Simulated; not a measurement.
## Calculated ⁴³Ca NMR of the central transition for Ca2HN

Cell: a structure deposited in the COD, ions relaxed with PBE at fixed cell.

```
CELL_PARAMETERS angstrom
0.00000 5.06500 5.06500
5.06500 0.00000 5.06500
5.06500 5.06500 0.00000
ATOMIC_POSITIONS crystal
Ca 0.88722 0.88722 0.88722
Ca 0.91167 0.36278 0.36278
Ca 0.88722 0.88722 0.33833
Ca 0.36278 0.91167 0.36278
Ca 0.33833 0.88722 0.88722
Ca 0.36278 0.36278 0.36278
Ca 0.88722 0.33833 0.88722
Ca 0.36278 0.36278 0.91167
H 0.62500 0.62500 0.62500
H 0.12500 0.62500 0.62500
H 0.62500 0.62500 0.12500
H 0.62500 0.12500 0.62500
N 0.12500 0.12500 0.12500
N 0.62500 0.12500 0.12500
N 0.12500 0.12500 0.62500
N 0.12500 0.62500 0.12500
```

Sites (sets of like atoms) are named by element and the number of their first atom in this list.

Method: Kohn–Sham DFT, r2SCAN, plane waves and PAW (field gradients read without the response of the frozen cores, which leaves them typically 4 to 6 % off), scalar-relativistic, 500 eV cutoff, Γ-centred 5×5×5 k-points, Fermi–Dirac smearing 0.05 eV.

⁴³Ca has I = 7/2 and Q = -40.80 mb (Pyykkö 2018); at 23.5 T its Larmor frequency is ν₀ = 67.4 MHz. Only the quadrupole interaction is simulated: positions count from each site's isotropic chemical shift, and J coupling is left out, as are shift anisotropy and dipolar coupling, which fast spinning averages.

Simulated pattern of one Ca site (fast magic-angle spinning, Gaussian broadening 0.03 kHz):

```csv
offset (kHz),height
-0.7400,0
-0.7108,4
-0.6816,6
-0.6524,6
-0.6232,6
-0.5940,6
-0.5648,7
-0.5356,7
-0.5064,7
-0.4772,13
-0.4480,73
-0.4188,75
-0.3896,53
-0.3604,47
-0.3312,44
-0.3020,43
-0.2728,43
-0.2436,44
-0.2144,47
-0.1852,53
-0.1560,65
-0.1268,100
-0.0976,80
-0.0684,4
```

Question: Which |C_Q| and η does the pattern imply?

Answer: The pattern spans 0.613 kHz before broadening and its centre of gravity is at -0.286 kHz, which fixes P_Q; the places of the horns and steps fix η. That gives P_Q = 2.75 MHz, |C_Q| = 2.75 MHz and η = 0.00. The sign of C_Q can't be read from the pattern.

An axis of threefold or higher order runs through Ca, so V_zz lies along it and η is zero.

The run took 20 s of wall time (20 s of CPU time) and 1.3 GiB at its peak, on 1 thread of Intel Xeon Platinum 8488C (Sapphire Rapids) (x86_64; 16 cores open to the job, memory cap 3.0 GiB, no GPU), a shared host with a load of 0.2 a core.
